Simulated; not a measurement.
**Bi₁₂PbO₂₀ — 17O NMR of the central transition**

Cell: a refined structure from the COD, its atoms then relaxed with PBE in this cell.

Space group I23 (No. 197); a = 10.2920 Å.

| site | Wyckoff | site symmetry | x | y | z |
| --- | --- | --- | --- | --- | --- |
| Bi | 24f | 1 | 0.1759 | 0.3212 | 0.0144 |
| Pb | 2a | 23. | 0.0000 | 0.0000 | 0.0000 |
| O14 | 8c | .3. | 0.1866 | 0.1866 | 0.1866 |
| O18 | 24f | 1 | 0.1332 | 0.2469 | 0.4906 |
| O30 | 8c | .3. | 0.3827 | 0.3827 | 0.3827 |

One atom of each set is listed; the run and its k-mesh use a cell of 33 atoms with edges of 8.91, 8.91, 8.91 Å.

Level of theory: DFT, r2SCAN, plane waves and PAW, scalar-relativistic, 500 eV cutoff, Γ-centred 3×3×3 k-points, Fermi–Dirac smearing 0.02 eV.

17O has I = 5/2 and Q = -25.58 mb (Pyykkö 2018); at 14.1 T its Larmor frequency is ν₀ = 81.4 MHz. Only the quadrupole interaction is simulated: positions count from each site's isotropic chemical shift, and J coupling is left out, as are shift anisotropy and dipolar coupling, which fast spinning averages.

Simulated pattern of one O site (fast magic-angle spinning, Gaussian broadening 0.3 kHz):

```
offset (kHz)  height
      -8.427       0
      -8.179       1
      -7.931       4
      -7.683       5
      -7.435       5
      -7.186       5
      -6.938       5
      -6.690       5
      -6.442       6
      -6.194       6
      -5.946       6
      -5.698       6
      -5.449       7
      -5.201      35
      -4.953      79
      -4.705      58
      -4.457      45
      -4.209      40
      -3.960      38
      -3.712      36
      -3.464      36
      -3.216      35
      -2.968      36
      -2.720      37
      -2.471      39
      -2.223      42
      -1.975      46
      -1.727      55
      -1.479      77
      -1.231     100
      -0.982      28
      -0.734       1
```

(1) Which |C_Q| and η does the pattern imply?

Answers

(1) The pattern spans 6.95 kHz before broadening and its centre of gravity is at -3.24 kHz, which fixes P_Q; the places of the horns and steps fix η. That gives P_Q = 6.63 MHz, |C_Q| = 6.63 MHz and η = 0.00, the values that the calculation gives site O30 (1 Pb at 2.09 Å; also 3 Bi at 2.57 Å). The other sites have |C_Q| = 3.86, 3.74 MHz. The sign of C_Q can't be read from the pattern.

An axis of threefold or higher order runs through O30, so V_zz lies along it and η is zero.

The largest force is 0.5 eV/Å, so the atoms aren't at the calculated equilibrium and relaxing them would move these values. Without spin–orbit coupling the gradients at and beside Bi and Pb can be off by some per cent, at some sites by more. The database positions were far from equilibrium, so the relaxed structure may not be the compound's real one.

Cost: the run behind this (33 atoms in its input) needed 3 min on one thread of Arm Neoverse V1, with a peak memory of 2.3 GiB. Launch command: `dft run input.yaml --threads 1 --pin off --max-ram 3072MiB --backend cpu --events-out ev --progress --plain --runs-dir out`. The host was shared, so the time is rough. The program was a development build.
